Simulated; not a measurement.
## How far is PAW off for RuN?

```
CELL_PARAMETERS angstrom
3.12404 0.00000 0.00000
-1.56202 2.70550 0.00000
0.00000 0.00000 5.57071
ATOMIC_POSITIONS crystal
Ru 0.33333 0.66667 0.00977
Ru 0.66667 0.33333 0.50977
N 0.33333 0.66667 0.36623
N 0.66667 0.33333 0.86623
```

Atoms are numbered in the order listed.

The cell was built from the wurtzite type and relaxed in the same program, and has space group P6_3mc; it needn't be a known or the stable phase.

All numbers are computed: DFT, PBE, PAW with the program's default frozen-core files, scalar-relativistic; DFT, PBE, all-electron PAW with datasets made for the crystal, scalar-relativistic; DFT, PBE, all-electron LAPW, scalar-relativistic.

For PAW: a Γ-centred 13×13×7 k mesh, Fermi–Dirac smearing of 0.08 eV, cutoff 420 eV, no spin polarisation. The crystal-made all-electron datasets (AE datasets) take a cutoff of 440 eV at this cell. LAPW targets a basis error of 0.5 meV/atom. The runs share mesh, smearing and spin set-up. Plane-wave (PAW) pressures include the program's estimate of the Pulay term.

Stress and pressure are positive in compression.

Spin–orbit coupling is left out, which moves gradients at and beside heavy atoms by some per cent and at worst by a factor of two.

In a metal, gradients converge slowly with the k mesh: the values move by tens of per cent from one mesh to another, at times in sign, so only the comparison on one mesh counts.

Levels count from the Fermi level.

| quantity | PAW | AE datasets | LAPW |
| --- | --- | --- | --- |
| pressure (GPa) | -0.02 | -0.03 | -0.03 |
| stress xx (GPa) | -0.05 | -0.04 | -0.05 |
| stress zz (GPa) | ? | 0.00 | -0.01 |
| highest filled level at L (eV) | -0.287 | -0.288 | -0.288 |
| lowest empty level at L (eV) | 1.315 | 1.316 | 1.316 |
| highest filled level at Γ (eV) | -1.024 | -1.024 | -1.024 |
| lowest empty level at Γ (eV) | 1.239 | 1.243 | 1.243 |
| highest filled level at K (eV) | -0.289 | -0.288 | -0.288 |
| lowest empty level at K (eV) | 1.366 | 1.370 | 1.370 |
| field gradient Vzz at Ru1 (10²¹ V/m²) | 4.01 | 3.99 | – |

(1) What belongs in the row "stress zz (GPa)", column "PAW"?

Results:

(1) 0.05.

Time and hardware: 3 timed runs behind this (inputs of 4 atoms) took 85 s to 6.2 min of wall time each, on one thread of Arm Neoverse N1. Launch command: `dft run input.yaml --threads 1 --pin off --max-ram 4096MiB --backend cpu --events-out ev --progress --plain --runs-dir out`. The hosts were shared, and the program was a development build.
